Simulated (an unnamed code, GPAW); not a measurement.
# K2S with GLLB-SC from a Python script

These are simulated results from GPAW 26.7.0, not measurements. The cell was built from a prototype and was relaxed with r2SCAN in plane waves (unnamed code). Not every such cell is a known phase. All runs are without spin polarisation.

It is cubic, Fm-3m (No. 225); conventional cell a = 7.406 Å, 33.84 Å³ an atom. Around S lie 8 K at 3.21 Å; around K lie 4 S at 3.21 Å.

GLLB-SC is a model potential. Its fundamental gap is the Kohn-Sham gap plus a derivative discontinuity, which the script evaluates at the band edges among the listed k points. Its total energy isn't variational and serves nothing here.

run.py reads:

```python
import json
from ase import Atoms
from gpaw import GPAW, PW, FermiDirac

atoms = Atoms(['S', 'K', 'K'],
              cell=[[0.0, 3.70275685, 3.70275685], [3.70275685, 0.0, 3.70275685], [3.70275685, 3.70275685, 0.0]],
              scaled_positions=[[0.0, 0.0, 0.0], [0.25, 0.25, 0.25], [0.75, 0.75, 0.75]],
              pbc=True)
calc = GPAW(mode=PW(400), xc='GLLBSC', kpts={'size': (4, 4, 4), 'gamma': True},
            occupations=FermiDirac(0.02), maxiter=100, legacy_gpaw=True, txt='gpaw.txt')
atoms.calc = calc
res = {'energy': atoms.get_potential_energy(force_consistent=True)}
res['electrons'] = calc.get_number_of_electrons()
res['k'] = calc.get_ibz_k_points().tolist()
res['levels'] = [calc.get_eigenvalues(kpt=i).tolist() for i in range(len(res['k']))]
points = [[0.0, 0.0, 0.0], [0.5, 0.0, 0.5], [0.625, 0.25, 0.625], [0.375, 0.375, 0.75], [0.5, 0.5, 0.5], [0.5, 0.25, 0.75], [0.0, 0.5, 0.5]]
bands = calc.fixed_density(kpts=points, symmetry='off', nbands=round(res['electrons']) // 2 + 6, convergence={'bands': -2}, txt='bands.txt')
res['points'] = [bands.get_eigenvalues(kpt=i).tolist() for i in range(len(points))]
homo, lumo = bands.get_homo_lumo()
potential = calc.hamiltonian.xc.response.calculate_discontinuity_potential(homo, lumo)
res['discontinuity'] = bands.hamiltonian.xc.response.calculate_discontinuity(potential)
json.dump(res, open('results.json', 'w'))
print('free energy (eV):', round(res['energy'], 5))
```

Command: `python run.py`.

The log gpaw.txt, trimmed of paths, versions and times, then the last line on the terminal. An iter line gives the energy in eV and the logarithms of the changes of orbitals (plane waves alone) and density (c: converged):

```
___ ___ ___ _ _ _
 |   |   |_  | | | |

 | | | | | . | | | |

 |__ |  _|___|_____|  26.7.0
 |___|_|

Input parameters:
  kpts: {gamma: True,
         size: (4, 4, 4)}
  maxiter: 100
  mode: {ecut: 400.0,
         name: pw}
  occupations: {fixmagmom: False,
                name: fermi-dirac,
                width: 0.02}
  xc: GLLBSC

System changes: positions, numbers, cell, pbc, initial_charges, initial_magmoms

Initialize ...

species:
  S:
    name:    Sulfur
    Z:       16.0
    valence: 6
    core:    10
    charge:  0.0  # [|e|]
    compensation charges:
      type: gauss
      rc: 0.24  # [Å]
      lmax: 2
    cutoffs:
      filter: 1.77  # [Å]
      core: 1.66  # [Å]
    projectors
    | kind |    occ | energy [eV] | rcut [Å] |

    |------|--------|-------------|----------|

    |   3s |  2.000 |     -20.260 |    0.974 |

    |   3p |  4.000 |     -10.120 |    0.979 |

    |    s |        |       6.952 |    0.974 |

    |    p |        |      17.091 |    0.979 |

    |    d |        |       0.000 |    0.900 |

    Using partial waves for S as LCAO basis

  K:
    name:    Potassium
    Z:       19.0
    valence: 9
    core:    10
    charge:  0.0  # [|e|]
    compensation charges:
      type: gauss
      rc: 0.35  # [Å]
      lmax: 2
    cutoffs:
      filter: 1.91  # [Å]
      core: 1.27  # [Å]
    projectors
    | kind |    occ | energy [eV] | rcut [Å] |

    |------|--------|-------------|----------|

    |   3s |  2.000 |     -35.517 |    1.122 |

    |   4s |  1.000 |      -3.176 |    1.122 |

    |   3p |  6.000 |     -18.819 |    1.106 |

    |    p |        |       8.392 |    1.106 |

    |    d |        |       0.000 |    0.937 |

    Using partial waves for K as LCAO basis

Reference energy: -43559.432158  # eV

Spin-paired calculation

Convergence criteria:
 Maximum [total energy] change in last 3 cyles: 0.0005 eV / valence electron
 Maximum integral of absolute [dens]ity change: 0.0001 electrons / valence electron
 Maximum integral of absolute [eigenst]ate change: 4e-08 eV^2 / valence electron
 Maximum number of scf [iter]ations: 100
 (Square brackets indicate name in SCF output, whereas a 'c' in
 the SCF output indicates the quantity has converged.)

Symmetries present (total): 48

  ( 1  0  0)  ( 1  0  0)  ( 1  0  0)  ( 1  0  0)  ( 1  0 -1)  ( 1  0 -1)
  ( 1  0 -1)  ( 1 -1  0)  ( 0  1  0)  ( 0  0  1)  ( 1  0  0)  ( 1 -1  0)
  ( 1 -1  0)  ( 1  0 -1)  ( 0  0  1)  ( 0  1  0)  ( 1 -1  0)  ( 1  0  0)

  ( 1  0 -1)  ( 1  0 -1)  ( 1 -1  0)  ( 1 -1  0)  ( 1 -1  0)  ( 1 -1  0)
  ( 0  1 -1)  ( 0  0 -1)  ( 1  0  0)  ( 1  0 -1)  ( 0 -1  1)  ( 0 -1  0)
  ( 0  0 -1)  ( 0  1 -1)  ( 1  0 -1)  ( 1  0  0)  ( 0 -1  0)  ( 0 -1  1)

  ( 0  1  0)  ( 0  1  0)  ( 0  1  0)  ( 0  1  0)  ( 0  1 -1)  ( 0  1 -1)
  ( 1  0  0)  ( 0  1 -1)  ( 0  0  1)  (-1  1  0)  ( 1  0 -1)  ( 0  1  0)
  ( 0  0  1)  (-1  1  0)  ( 1  0  0)  ( 0  1 -1)  ( 0  0 -1)  (-1  1  0)

  ( 0  1 -1)  ( 0  1 -1)  ( 0  0  1)  ( 0  0  1)  ( 0  0  1)  ( 0  0  1)
  ( 0  0 -1)  (-1  1  0)  ( 1  0  0)  ( 0  1  0)  ( 0 -1  1)  (-1  0  1)
  ( 1  0 -1)  ( 0  1  0)  ( 0  1  0)  ( 1  0  0)  (-1  0  1)  ( 0 -1  1)

  ( 0  0 -1)  ( 0  0 -1)  ( 0  0 -1)  ( 0  0 -1)  ( 0 -1  1)  ( 0 -1  1)
[... 3 lines left out ...]
  ( 0 -1  1)  ( 0 -1  1)  ( 0 -1  0)  ( 0 -1  0)  ( 0 -1  0)  ( 0 -1  0)
  ( 0 -1  0)  (-1  0  1)  ( 1 -1  0)  ( 0  0 -1)  ( 0 -1  1)  (-1  0  0)
  ( 1 -1  0)  ( 0  0  1)  ( 0 -1  1)  (-1  0  0)  ( 1 -1  0)  ( 0  0 -1)

  (-1  1  0)  (-1  1  0)  (-1  1  0)  (-1  1  0)  (-1  0  1)  (-1  0  1)
  ( 0  1  0)  ( 0  1 -1)  (-1  0  1)  (-1  0  0)  ( 0  0  1)  ( 0 -1  1)
  ( 0  1 -1)  ( 0  1  0)  (-1  0  0)  (-1  0  1)  ( 0 -1  1)  ( 0  0  1)

  (-1  0  1)  (-1  0  1)  (-1  0  0)  (-1  0  0)  (-1  0  0)  (-1  0  0)
  (-1  1  0)  (-1  0  0)  ( 0  0 -1)  ( 0 -1  0)  (-1  1  0)  (-1  0  1)
  (-1  0  0)  (-1  1  0)  ( 0 -1  0)  ( 0  0 -1)  (-1  0  1)  (-1  1  0)

64 k-points: 4 x 4 x 4 Monkhorst-Pack grid + [1/8,1/8,1/8]
8 k-points in the irreducible part of the Brillouin zone
       k-points in crystal coordinates                weights
   0:     0.00000000    0.00000000    0.00000000          1/64
   1:     0.25000000    0.25000000    0.00000000          6/64
   2:     0.25000000    0.25000000    0.25000000          8/64
   3:     0.50000000    0.25000000   -0.25000000          6/64
   4:     0.50000000    0.25000000    0.25000000         12/64
   5:     0.50000000    0.50000000    0.00000000          3/64
   6:     0.50000000    0.50000000    0.25000000         24/64
   7:     0.50000000    0.50000000    0.50000000          4/64

Wave functions: Plane wave expansion
  Cutoff energy: 400.000 eV
  Number of coefficients (min, max): 1804, 1859
  Pulay-stress correction: 0.000000 eV/Ang^3 (de/decut=0.000000)
  Using FFTW library
  ScaLapack parameters: grid=1x1, blocksize=None
  Wavefunction extrapolation:
    Improved wavefunction reuse through dual PAW basis

Occupation numbers: Fermi-Dirac:
  width: 0.0200  # eV

Eigensolver
   Davidson(niter=2)

Densities:
  Coarse grid: 25*25*25 grid
  Fine grid: 50*50*50 grid
  Total Charge: 0.000000

Density mixing:
  Method: separate
  Backend: msr1
  Linear mixing parameter: 0.05
  old densities: 10
  Width of damping distribution: 1.1
  Damping of long wavelength oscillations: 20

Hamiltonian:
  XC and Coulomb potentials evaluated on a 50*50*50 grid
  Using the GLLBSC Exchange-Correlation functional
  External potential:
    NoExternalPotential

XC parameters: GLLBSC functional being used consists of
  -----------------------------------------------------------------------
  | Weight | Module     | Description                                   |

  -----------------------------------------------------------------------
  |  1.000 | SCREENING  | GGA_X_PBE_SOL with 2 nearest neighbor stencil |

  |  1.000 | RESPONSE   | eps=0.0500 eV                                 |

  |  1.000 | XC         | GGA_C_PBE_SOL with 2 nearest neighbor stencil |

  -----------------------------------------------------------------------

Total number of cores used: 1

Number of atoms: 3
Number of atomic orbitals: 14
Number of bands in calculation: 14
Number of valence electrons: 24
Bands to converge: occupied

... initialized

Initializing position-dependent things.

Density initialized from atomic densities
Creating initial wave functions:
  14 bands from LCAO basis set
Positions:
   0 S      0.000000    0.000000    0.000000    ( 0.0000,  0.0000,  0.0000)
   1 K      1.851378    1.851378    1.851378    ( 0.0000,  0.0000,  0.0000)
   2 K      5.554135    5.554135    5.554135    ( 0.0000,  0.0000,  0.0000)

Unit cell:
           periodic     x           y           z      points  spacing
  1. axis:    yes    0.000000    3.702757    3.702757    25     0.1710
  2. axis:    yes    3.702757    0.000000    3.702757    25     0.1710
  3. axis:    yes    3.702757    3.702757    0.000000    25     0.1710

  Lengths:   5.236489   5.236489   5.236489
  Angles:   60.000000  60.000000  60.000000

Effective grid spacing dv^(1/3) = 0.1866

iter:   1   -15.837831
iter:   2   -14.081110   -1.20  -1.05
iter:   3   -10.864814   -0.79  -1.08
iter:   4   -10.848601   -1.73  -1.21
iter:   5   -10.844825   -1.32  -1.23
iter:   6   -10.169662   -1.99  -1.50
iter:   7   -10.110757   -2.60  -2.17
iter:   8   -10.127644   -3.07  -2.09
iter:   9   -10.126629   -4.38  -2.97
iter:  10   -10.131216c  -5.43  -3.12
iter:  11   -10.130723c  -6.48  -3.30
iter:  12   -10.131959c  -5.75  -3.49
iter:  13   -10.131805c  -7.28  -4.07c
iter:  14   -10.131253c  -7.00  -4.44c
iter:  15   -10.131506c  -8.03c -4.29c

Converged after 15 iterations.

Energy contributions relative to reference atoms: (reference = -43559.432158)

Kinetic:         +3.849626
Potential:       +0.800773
External:        +0.000000
XC:             -13.312892
Entropy (-ST):   -0.000000
Local:           -1.469013
SIC:             +0.000000
--------------------------
Free energy:    -10.131506
Extrapolated:   -10.131506

GLLBSC response reference energy: -0.66706 eV (from HOMO)

Showing only first 2 kpts
 Kpt  Band  Eigenvalues  Occupancy
  0    10     -0.82994    2.00000
  0    11     -0.82994    2.00000
  0    12      3.14804    0.00000
  0    13      8.32577    0.00000

  1    10     -0.74666    2.00000
  1    11     -0.74665    2.00000
  1    12      4.24493    0.00000
  1    13      7.13729    0.00000

Fermi level: 0.19929

Gap: 3.816 eV
Transition (v -> c):
  (s=0, k=5, n=11, [0.50, 0.50, 0.00]) -> (s=0, k=0, n=12, [0.00, 0.00, 0.00])
Direct/indirect transitions are different
Direct gap: 3.978 eV
Transition at: (s=0, k=0, n=11, [0.00, 0.00, 0.00])

free energy (eV): -10.13151
```

The gap in the log is over the mesh alone; results.json adds the listed points. GLLB-SC gives a gap of 6.03 eV (3.816 eV Kohn-Sham over the listed points plus 2.211 eV discontinuity). On the same cell, plane-wave PBE (unnamed code, 6×6×6 k points and the special points) gives a gap of 2.38 eV and r2SCAN a gap of 2.75 eV; on shared hosts these took about 2.3 and 6.2 core-seconds on the 3-atom cell. Semilocal gaps usually lie below measured ones.
